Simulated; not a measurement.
CsPbF3 built on the cubic perovskite prototype, relaxed with r2SCAN in a PAW code. Space group Pm-3m (No. 221), cubic; a = 4.834 Å in the conventional setting, 22.60 Å³ an atom. Around Cs lie 12 F at 3.42 Å; around Pb lie 6 F at 2.42 Å; around F lie 2 Pb at 2.42 Å and 4 Cs at 3.42 Å.

The axes x, y and z are those of this cell:
```yaml
crystal:
  lattice:
    - [4.83430, 0.00000, 0.00000]
    - [0.00000, 4.83430, 0.00000]
    - [0.00000, 0.00000, 4.83430]
  atoms:
    - { symbol: Cs, position: [0.00000, 0.00000, 0.00000] }
    - { symbol: Pb, position: [0.50000, 0.50000, 0.50000] }
    - { symbol: F, position: [0.50000, 0.50000, 0.00000] }
    - { symbol: F, position: [0.50000, 0.00000, 0.50000] }
    - { symbol: F, position: [0.00000, 0.50000, 0.50000] }
```

Unstrained: With HSE06 the gap is 3.818 eV and direct, at R. Meshes: HSE06 4×4×4. Strains are changes of length per length, and xy shears are angles. After each strain the atoms were relaxed again with r2SCAN within the symmetry that the strain leaves, so tilts or polar shifts that break it weren't tested; points keep the names that they have in the unstrained zone. No spin polarisation. The prototype was imposed, so other structures may be more stable.

(1) Apply uniaxial +4.0 % along z, other directions held. How far does the gap move, against the unstrained cell?

(2) Apply xy shear, engineering strain (angle) +2.0 %. How far does the gap move, against the unstrained cell?

(3) Apply isotropic +3.0 % on every length. How far does the gap move, against the unstrained cell?

(4) For epitaxial +4.0 % in the xy plane, how far does the free direction move, and what happens to the gap?

(5) Order the strained cells by their HSE06 gap, smallest first.
A. uniaxial +4.0 % along z, other directions held
B. isotropic +3.0 % on every length
C. epitaxial +4.0 % in the xy plane
D. xy shear, engineering strain (angle) +2.0 %

## Answers

(1) HSE06: the gap goes from 3.818 to 3.868 eV (+0.050 eV).

(2) HSE06: the gap goes from 3.818 to 3.753 eV (-0.065 eV).

(3) HSE06: the gap goes from 3.818 to 4.218 eV (+0.400 eV).

(4) The normal strain at zero normal stress is -1.56 %, 0.39 of the in-plane strain with the sign turned. HSE06: the gap goes from 3.818 to 3.998 eV (+0.180 eV).

(5) D (3.75 eV), A (3.87 eV), C (4.00 eV), B (4.22 eV).

Spin-orbit coupling is left out; in compounds of Pb, Bi, Tl or Hg it can lower a gap by up to about 1 eV, split its edges or invert the bands.

The meshes of the hybrids are coarse, so their gaps aren't converged to the digits shown.

Run times: 5 timed runs behind this (HSE06 single point; inputs of 5 atoms) needed 57 to 72 s of wall time each (median 68 s), on 2 threads of AMD EPYC 7R13 (Zen 3). Launch command: `dft run input.yaml --threads 2 --pin off --max-ram 2211MiB --backend cpu --events-out ev --progress --plain --runs-dir out`. The hosts were shared, and the program was a development build.
